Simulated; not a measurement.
# Kick test of a cell of GaN

The cell was found from a structure generator's guess, not taken from experiment.

Level of theory: DFT PBE, scalar-relativistic, plane waves, PAW. Plane waves to 420 eV, a k mesh through Γ of 12×12×2 on the computed 12-atom cell and Gaussian smearing (0.02 eV); no spin polarisation.

The cell below (12 atoms, space group P6_3mc (No. 186)) is relaxed within its symmetry.

```
Ga N
1.0
     3.21684    0.00000    0.00000
    -1.60842    2.78587    0.00000
     0.00000    0.00000   15.74751
Ga N
6 6
Direct
  0.00000 0.00000 0.18753
  0.00000 0.00000 0.68753
  0.33333 0.66667 0.52071
  0.66667 0.33333 0.02071
  0.33333 0.66667 0.85398
  0.66667 0.33333 0.35398
  0.00000 0.00000 0.31265
  0.00000 0.00000 0.81265
  0.33333 0.66667 0.97921
  0.66667 0.33333 0.47921
  0.33333 0.66667 0.64592
  0.66667 0.33333 0.14592
```

For the test it was strained at random (σ = 1.5 % a component), the atoms were moved at random (σ = 0.10 Å), and all was relaxed again on a coarse 6×6×1 mesh (in the run’s order of axes) with 0.10 eV smearing, with no symmetry imposed.

**Question.** What happens?

**Answer.** It returns, within 1 meV/atom of the unmoved cell on that mesh and with the same symmetry when read at 0.1 Å. So it is stable against the distortions that fit this cell and that this random move excites. Modes that don't fit the cell aren't tested.

Wall time of the runs with 12 atoms in the input, where recorded: PBE single point, 1.6 s; PBE cell relaxation (2 runs), 23 to 28 s each. They ran on 4 threads of Arm Neoverse V2. Launch command: `dft run input.yaml --threads 4 --pin off --max-ram 8192MiB --backend cpu --events-out ev --progress --plain --runs-dir out`. This isn't a like-for-like benchmark. The hosts were shared, so the times are rough. The program was a development build.
